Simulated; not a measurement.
**Two runs on CsCl**

The cell was built from the rocksalt type and relaxed in the same program; it needn't be a known or the stable phase. The listed cell was then made from it by scaling, straining or moving an atom.

First run: DFT, PBE, PAW with the program's default frozen-core files, scalar-relativistic.

Command: `dft run input.yaml --threads 1 --pin off --max-ram 2048MiB --backend cpu --events-out ev --progress --plain --runs-dir out` The run took about 14 s on 1 thread of a shared machine.

```yaml
crystal:
  lattice:
    - [0.0, 3.5949151082, 3.5949151082]
    - [3.5949151082, 0.0, 3.5949151082]
    - [3.5949151082, 3.5949151082, 0.0]
  atoms:
    - { symbol: Cs, position: [0.0, 0.0, 0.0] }
    - { symbol: Cl, position: [0.5, 0.5, 0.5] }
kpoints:
  mp_grid: { grid: [12, 12, 12] }
scf:
  occupations: { method: fermi_dirac, width: 0.05 }
hamiltonian:
  xc: pbe
  pseudopotentials: { kind: paw }
output:
  forces: true
  stress: true
  eigenvalues: true
  efg: { contact_densities: true }
  write_density: true
  write_potential: true
  elf: true
  volumetric_format: npy
```

Result: converged; pressure -0.51 GPa; gap on the k mesh 4.71 eV; 6 SCF iterations.

No spin–orbit coupling, which matters for the heavy atoms here.

The input is then changed:

```diff
@@ -12,6 +12,7 @@
   occupations: { method: fermi_dirac, width: 0.05 }
 hamiltonian:
-  xc: pbe
+  xc: pbesol
   pseudopotentials: { kind: paw }
+  dispersion: d3bj
 output:
   forces: true
@@ -23,3 +24,5 @@
   elf: true
   volumetric_format: npy
+basis:
+  ecutrho_ratio: 8
```

Question: What does the second run give?

Answer: It converged; pressure -1.92 GPa; gap on the k mesh 4.60 eV; 6 SCF iterations.
